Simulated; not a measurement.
## Cl-35 quadrupole couplings of several crystals

All values are calculated (DFT, r2SCAN, plane waves and PAW, scalar-relativistic, 500 eV cutoff), not measured. Q(Cl-35) = -81.12 mb, I = 3/2. The cells come from the COD and the Materials Project (computed, not necessarily observed phases), with the atoms relaxed (PBE, cell held). Forces reach 0.5 eV/Å in them. Spin–orbit coupling is left out, which moves gradients at and beside heavy atoms (Bi, Cs) by some per cent and at some sites by far more.

Problem. Rank the structures by their largest Cl-35 |C_Q|, smallest first.
A.
Cs3Bi2Cl9
```cif
data_Cs3Bi2Cl9
_symmetry_space_group_name_H-M 'P321'
_symmetry_Int_Tables_number 150
_cell_length_a 7.6889
_cell_length_b 7.6889
_cell_length_c 9.4997
_cell_angle_alpha 90.000
_cell_angle_beta 90.000
_cell_angle_gamma 120.000
loop_
_atom_site_label
_atom_site_type_symbol
_atom_site_symmetry_multiplicity
_atom_site_Wyckoff_symbol
_atom_site_fract_x
_atom_site_fract_y
_atom_site_fract_z
Cs1 Cs 1 a 0.0000 0.0000 0.0000
Cs2 Cs 2 d 0.6667 0.3333 0.6588
Bi Bi 2 d 0.6667 0.3333 0.1875
Cl6 Cl 3 e 0.4827 0.0000 0.0000
Cl9 Cl 6 g 0.1611 0.8228 0.6644
```
B.
MgH12Cl2O6
Space group C2/m (No. 12); a = 9.8607, b = 7.1071, c = 6.0737 Å, β = 93.76°.

```
site  Wyckoff  site symmetry       x       y       z
  Mg       2a            2/m  0.0000  0.0000  0.0000
  H2       4i              m  0.2441  0.0000  0.2619
  H4       4i              m  0.2753  0.0000  0.0084
  H6       8j              1  0.5246  0.8032  0.2841
 H10       8j              1  0.3840  0.7018  0.3221
  Cl       4i              m  0.3163  0.0000  0.6118
 O16       4i              m  0.2027  0.0000  0.1100
 O18       8j              1  0.4573  0.7115  0.2222
```
C.
SnH8N2Cl6
Space group Fm-3m (No. 225); a = 10.0640 Å.

| site | Wyckoff | site symmetry | x | y | z |
| --- | --- | --- | --- | --- | --- |
| Sn | 4a | m-3m | 0.0000 | 0.0000 | 0.0000 |
| H | 32f | .3m | 0.3092 | 0.3092 | 0.3092 |
| N | 8c | -43m | 0.2500 | 0.2500 | 0.2500 |
| Cl | 24e | 4m.m | 0.5000 | 0.2449 | 0.5000 |

Solution. B (3.85 MHz), A (23.1 MHz), C (32.2 MHz).

Timing: 3 timed runs behind this (inputs of 14 to 21 atoms) took 12 to 86 s of wall time each, on one thread of various AMD EPYC and Intel Xeon processors. Launch command: `dft run input.yaml --threads 1 --pin off --max-ram 2560MiB --backend cpu --events-out ev --progress --plain --runs-dir out`. The hosts were shared, and the program was a development build.
